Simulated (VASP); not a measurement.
Set up this calculation in VASP 6.6.1, as the native input.

```
Task                   : single point
Functional             : PBE
Potentials or basis    : VASP PAW PBE potentials, release 64 (Li_sv, As)
Cutoff                 : 520 eV
k mesh                 : 6 × 6 × 6
Occupations            : gaussian, width 0.01 eV
Spin                   : no spin polarisation
Dipole correction      : no
Further INCAR settings : ALGO = Normal; EDIFF = 1e-06; NBANDS = 15
```

The structure of Li3As lies in POSCAR:

```
Li3As
1.0
    0.0000000000      3.0538566282      3.0538566282
    3.0538566282      0.0000000000      3.0538566282
    3.0538566282      3.0538566282      0.0000000000
Li As
3 1
Direct
    0.2500000000      0.2500000000      0.2500000000
    0.7500000000      0.7500000000      0.7500000000
    0.5000000000      0.5000000000      0.5000000000
    0.0000000000      0.0000000000      0.0000000000
```

The cell was built by a generator and needn't be a form met in nature.

These files were run (other wordings do the same):

INCAR

```
SYSTEM = Li3As
ALGO = Normal
EDIFF = 1E-6
ENCUT = 520
GGA = PE
ISIF = 2
ISMEAR = 0
LASPH = .TRUE.
LCHARG = .TRUE.
LELF = .TRUE.
LREAL = .FALSE.
LVHAR = .TRUE.
LWAVE = .FALSE.
NBANDS = 15
NELM = 100
PREC = Accurate
SIGMA = 0.01
```

KPOINTS

```
k-points
0
G
  6 6 6
  0 0 0
```

Potentials or basis: VASP PAW PBE potentials, release 64 (Li_sv, As).

Run with:

```sh
$ cat potpaw_PBE.64/Li_sv/POTCAR potpaw_PBE.64/As/POTCAR > POTCAR
$ mpirun -np 1 vasp_std > vasp.out
```

Results of the run:

| Quantity | Value |
| --- | --- |
| Band gap on the k mesh | 1.19 eV, indirect (least direct gap 2.43 eV) |

Run time: 6.2 s on 1 thread of Intel(R) Xeon(R) 6975P-C (Granite Rapids), with other jobs on the host, peak memory 0.17 GiB.
